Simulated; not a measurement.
**CsCl-type SrTe**

Method: r²SCAN, scalar-relativistic; no spin polarisation; PAW, 500 eV, 8×8×8 k-mesh, Gaussian smearing of 0.05 eV; PAW files: the program's generated set soft_2.

```
Sr Te
1.0
     4.07749    0.00000    0.00000
     0.00000    4.07749    0.00000
     0.00000    0.00000    4.07749
Sr Te
1 1
Direct
  0.00000 0.00000 0.00000
  0.50000 0.50000 0.50000
```

This is a trial structure: the heavier alkaline earths' oxides and chalcogenides take the rock-salt structure.

The cell is relaxed to zero pressure at this level.

The cell has space group Pm-3m (read at 0.01 Å). In it the stress is 0.00, 0.00, 0.00, 0.00, 0.00, 0.00 GPa and the largest force component 0.000 eV/Å. Each change below starts from this cell, without further relaxation. Stress is in GPa, positive in compression, in the order xx, yy, zz, yz, xz, xy; energies are counted from the cell above.

What happens when atom 2 (Te) is moved by 0.05 Å along x?

The energy changes by 1.3 meV per cell, and the force on it along the shift is -0.053 eV/Å (−F/u = 1.06 eV/Å²). Stress: 0.02, 0.02, 0.02, 0.00, 0.00, 0.00.
```
atom  Fx (eV/Å)     Fy     Fz
 Sr1      0.053  0.000  0.000
 Te2     -0.053  0.000  0.000
```
In a harmonic crystal the energy would rise by −½F·u = ½ × 1.06 × 0.05² eV = 1.3 meV, which matches.

What stress follows from an engineering strain of -2 % in xz, atoms carried along?

0.01, 0.02, 0.01, 0.00, 0.08, 0.00 GPa; the energy changes by 0.3 meV per cell.
The change of the stress over the strain gives a clamped-atom stiffness of about 3.9 GPa for this component.

All atoms and the cell are disturbed at random:
```xyz
2
Lattice="4.1202 -0.0495 -0.0072 -0.0495 3.9891 -0.0020 -0.0072 -0.0020 4.0847" Properties=species:S:1:pos:R:3 pbc="T T T"
Sr   -0.0268   -0.0139    0.0041
Te    2.0585    1.9827    2.0337
```
Give the energy change, the stress and the forces.

16.1 meV per cell; stress -0.97, 2.41, -0.08, 0.01, 0.01, 0.13 GPa. The gap on the mesh goes from 0.91 eV to 0.64 eV.
```
atom  Fx (eV/Å)      Fy      Fz
 Sr1      0.066   0.046  -0.007
 Te2     -0.067  -0.046   0.007
```

Kohn–Sham gaps of semilocal functionals lie under measured ones, often by a third or more. Spin–orbit coupling, which matters for such heavy elements, is left out.

Time and hardware: 4 timed runs behind this (r2SCAN single point; inputs of 2 atoms) took 14 to 59 s of wall time each, on 2 threads (processor not recorded). Launch command: `dft run input.yaml --threads 2 --pin off --max-ram 2662MiB --backend cpu --events-out ev --progress --plain --runs-dir out`. The program was a development build.
